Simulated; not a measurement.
The calculation used DFT PBE, scalar-relativistic, plane waves, PAW. Settings: cutoff 420 eV, Γ-centred meshes spaced at most about 0.3 Å⁻¹ (2π included), Gaussian smearing. No spin polarisation.

All energies are static (0 K, no zero-point motion).

Problem. Order these relaxed structures of ZnH2I4 by energy, lowest first, with the energy over the lowest of them.
1.

```
CELL_PARAMETERS angstrom
4.34692 0.00000 0.00000
1.57022 7.25370 0.00000
1.22142 1.43859 8.07558
ATOMIC_POSITIONS crystal
Zn 0.32949 0.37658 0.44706
H 0.37995 0.00182 0.26456
H 0.78956 0.71601 0.72654
I 0.15173 0.73351 0.38088
I 0.45679 0.21433 0.16489
I 0.56265 0.72414 0.90239
I 0.82983 0.23361 0.61369
```

2.

```
CELL_PARAMETERS angstrom
7.29784 0.00000 0.00000
0.00000 4.27075 0.00000
-1.22262 0.00000 7.54203
ATOMIC_POSITIONS crystal
Zn 0.36736 0.00000 0.49235
H 0.78460 0.50000 0.66705
H 0.08453 0.50000 0.85122
I 0.34182 0.00000 0.82841
I 0.86295 0.50000 0.89292
I 0.18441 0.50000 0.33211
I 0.70767 0.00000 0.43594
```

Solution. 1 (0 meV/atom), 2 (100 meV/atom). Forms: cell 1 P1; cell 2 Pm. Counting I atoms around H and Zn (those within 1.25 times the shortest such distance or 1.15 times the sum of covalent radii): cell 1 has Zn 4, H 1; cell 2 has Zn 4, H 1. Both come from invented guesses.

No dispersion correction is applied, so the spacing and binding between layers, chains or molecules are poorly described (P1, Pm), and this can change margins and order among such cells. These runs have no spin–orbit coupling, which can matter for I. With hydrogen, zero-point motion can shift such differences by 10 meV/atom or more. Cells relaxed within their symmetry can be saddle points. Some structure types and database cells were kept out of the candidates from the start, so a known form may be missing.
